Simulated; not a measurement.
Theory: DFT PBE, scalar-relativistic, plane waves, PAW. All cells share a 420 eV cutoff and Γ-centred k meshes spaced at most about 0.3 Å⁻¹ (2π included). No spin polarisation.

Energies over the elements count from the elements' standard structures at the same level, with no fitted energy shifts.

All energies are static (0 K, no zero-point motion). Kohn–Sham gaps at this level usually fall short of measured ones. The reference form of As is held partly by dispersion forces, which this level lacks.

The competitors are the elements and 7 reference phases of this chemical system (from databases or known types: Al3Ga, Al3GaAs4, AlAs, AlGa3, AlGaAs2, Ga3As, GaAs), relaxed at the same level; other known phases may be missing.

Question: Find a crystal containing Al, Ga and As that lies within 0.1 eV/atom of the hull of database phases or under it, with a gap near 0.7 eV.

Answer: Al2Ga3As5, space group I-4m2 (No. 119), at -0.404 eV/atom against the elements, with a gap of 0.73 eV on its mesh. Al has 4 As at 2.48 Å; Ga on a site of symmetry -4m2 has 4 As at 2.49 Å; Ga on a site of symmetry 2mm is surrounded by 4 As at 2.49 Å; around As on a site of symmetry 2mm lie 2 Al at 2.48 Å and 2 Ga at 2.49 Å; 2 more sites not described.

```yaml
crystal:
  lattice:
    - [-2.02912, 2.02912, 14.34658]
    - [2.02912, -2.02912, 14.34658]
    - [2.02912, 2.02912, -14.34658]
  atoms:
    - { symbol: Al, position: [0.90006, 0.90006, 0.00000] }
    - { symbol: Al, position: [0.09994, 0.09994, 0.00000] }
    - { symbol: Ga, position: [0.50000, 0.50000, 0.00000] }
    - { symbol: Ga, position: [0.69991, 0.69991, 0.00000] }
    - { symbol: Ga, position: [0.30008, 0.30008, 0.00000] }
    - { symbol: As, position: [0.44971, 0.94971, 0.50000] }
    - { symbol: As, position: [0.05029, 0.55029, 0.50000] }
    - { symbol: As, position: [0.64961, 0.14961, 0.50000] }
    - { symbol: As, position: [0.25000, 0.75000, 0.50000] }
    - { symbol: As, position: [0.85039, 0.35039, 0.50000] }
```

The lowest competing mixture:

```
phase      space group  source  share of atoms  ΔE_f (eV/atom)
 AlAs  F-43m (No. 216)     COD          0.4000          -0.487
 GaAs  F-43m (No. 216)     COD          0.6000          -0.352
```

The candidate lies level with it within the noise. The candidate matches no cell in the subsets of the Crystallography Open Database and the Materials Project at hand. Other answers may fit too; this one was computed.
